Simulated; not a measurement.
# GdBi (zincblende structure)

Method: r²SCAN, scalar-relativistic; collinear spin; PAW, 500 eV, Γ-centred 8×8×8 mesh, 0.05 eV Gaussian smearing; PAW files: the program's generated set soft_2.

```cif
data_structure
_symmetry_space_group_name_H-M 'P 1'
_symmetry_Int_Tables_number 1
_cell_length_a 5.0297
_cell_length_b 5.0297
_cell_length_c 5.0297
_cell_angle_alpha 60.000
_cell_angle_beta 60.000
_cell_angle_gamma 60.000
_cell_volume 89.97
loop_
_atom_site_label
_atom_site_type_symbol
_atom_site_fract_x
_atom_site_fract_y
_atom_site_fract_z
_atom_site_occupancy
Gd1 Gd 0.00000 0.00000 0.00000 1
Bi1 Bi 0.25000 0.25000 0.25000 1
```

This is a trial structure: such lanthanide and actinide compounds mostly take the rock-salt structure.

The geometry is fixed. Moments are started on Gd in several ways. q is the propagation vector of an order in a doubled cell, in units of this cell's reciprocal vectors; doubled cells take an equivalent mesh or are counted from a ferromagnetic run in the same cell, unless said otherwise. Energies count from the first row, the state in which the cell was relaxed.

(1) Rank the starts by the energy at which they end, lowest first (meV/atom from the last run of the relaxation).
A. ferromagnetic
B. antiparallel, q = (0, 0, 1/2)
C. no spin polarisation
D. antiparallel, q = (0, 1/2, 1/2)

Answer:

(1) D (-9.0), B (-6.5), A (0.0), C (4164.8).

```
                          start  largest typed moment (μB)  ΔE (meV/atom)  gap on the mesh (eV)  P (GPa)  final spin moments (μB)
                  ferromagnetic                       7.76            0.0                  1.36      0.0        Gd 7.05; Bi -0.07
           no spin polarisation                       0.00         4164.8                 metal      1.4                     none
  antiparallel, q = (0, 0, 1/2)                       7.00           -6.5                  1.59      0.0           Gd 7.10, -7.10
antiparallel, q = (0, 1/2, 1/2)                       7.00           -9.0                  1.42      0.0           Gd 7.12, -7.12
```

The next distinct energy lies only 2.5 meV/atom above the lowest at one geometry; relaxing each state, or a finer mesh, could change the order.

The row without spin polarisation prices the pairing of the open shell's electrons, not a magnetic ordering energy.

Only orders that fit these small cells were tried, so the real crystal's order may be another.

Hund's first rule gives Gd³⁺ with 7 f electrons 7 unpaired spins, a spin moment of 7 μB; the run has 7.12 μB on Gd (atomic spheres) and 7.05 f electrons on orthogonalised orbitals. The moment is close to the ion's, so in this run the shell is localised and nearly fully polarised.

Semilocal functionals without a U place occupied f levels too high and empty ones too low, so gaps that touch them come out too small. Spin–orbit coupling is left out. The run wasn't fully tested for a lower electronic state. Site moments are of spin, integrated over atomic spheres.

Cost: 6 of the runs behind this (inputs of 2 to 4 atoms) needed 15 s to 4.3 min of wall time each (median 40 s), on 2 threads of AMD EPYC 7R13 (Zen 3). Launch command: `dft run input.yaml --threads 2 --pin off --max-ram 2662MiB --backend cpu --events-out ev --progress --plain --runs-dir out`. The hosts were shared, and the program was a development build.
